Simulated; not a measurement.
Computed with an electronic-structure code, DFT PBE, scalar-relativistic, plane waves, PAW. Cutoff 420 eV, Γ-centred meshes of about 0.25 Å⁻¹ or finer for metals and 0.3 Å⁻¹ for insulators (2π included), Gaussian smearing. No spin polarisation.

These are static total energies at zero pressure.

Two relaxed structures of Zn5O2:

A. Space group P-3m1 (No. 164), trigonal, a = 3.409 Å, c = 10.384 Å. Zn on a site of symmetry 3m is surrounded by 3 O at 1.97 Å and 1 O at 2.39 Å; Zn on a second site of symmetry 3m has 1 O at 2.32 Å and 3 Zn at 2.59 Å; Zn on a site of symmetry -3m is surrounded by 6 Zn at 2.59 Å; O is surrounded by 3 Zn at 1.97 Å and 2 Zn at 2.32–2.39 Å.

B. Space group I4/mmm (No. 139), tetragonal, a = 7.623 Å, c = 5.538 Å. Around Zn on a site of symmetry m2m lie 2 O at 2.00 Å and 1 Zn at 2.36 Å; Zn on a site of symmetry 4/mmm is surrounded by 4 Zn at 2.36 Å; O has 4 Zn at 2.00 Å.

Question: Which form is favoured at zero pressure, and by what margin per atom?

Answer: A is lower, by 33 meV/atom. A has space group P-3m1 (No. 164), 14.9 Å³/atom and no gap on its mesh; B has space group I4/mmm (No. 139), 23.0 Å³/atom and a gap of 1.07 eV. Counting Zn atoms around O (those within 1.25 times the shortest such distance or 1.15 times the sum of covalent radii; a plus sign parts nearer from farther groups), A has O 3+2 and B has O 4. The denser one is the lower, and pressure would at first widen the difference. Both come from trial cells of a structure search, whose lowest cell (P3m1, 14.1 Å³/atom) lies 105 meV/atom below the lower of the two.

Kohn–Sham gaps at this level usually fall short of measured ones. Trial moments fell under 0.15 μB along the way in P-3m1; another start might hold them. Cells relaxed within their symmetry can be saddle points. Some candidate types were left out of the draw beforehand, so a known form may be missing.

Wall times with 7 atoms in the input, where recorded: PBE single point (2 runs), 16 s each; PBE cell relaxation (3 runs), 81 s to 3.8 min each. They ran on one thread of Intel Xeon Platinum 8259CL (Skylake/Cascade Lake). Launch command: `dft run input.yaml --threads 1 --pin off --max-ram 2560MiB --backend cpu --events-out ev --progress --plain --runs-dir out`. This isn't a like-for-like benchmark. The hosts were shared, and the program was a development build.
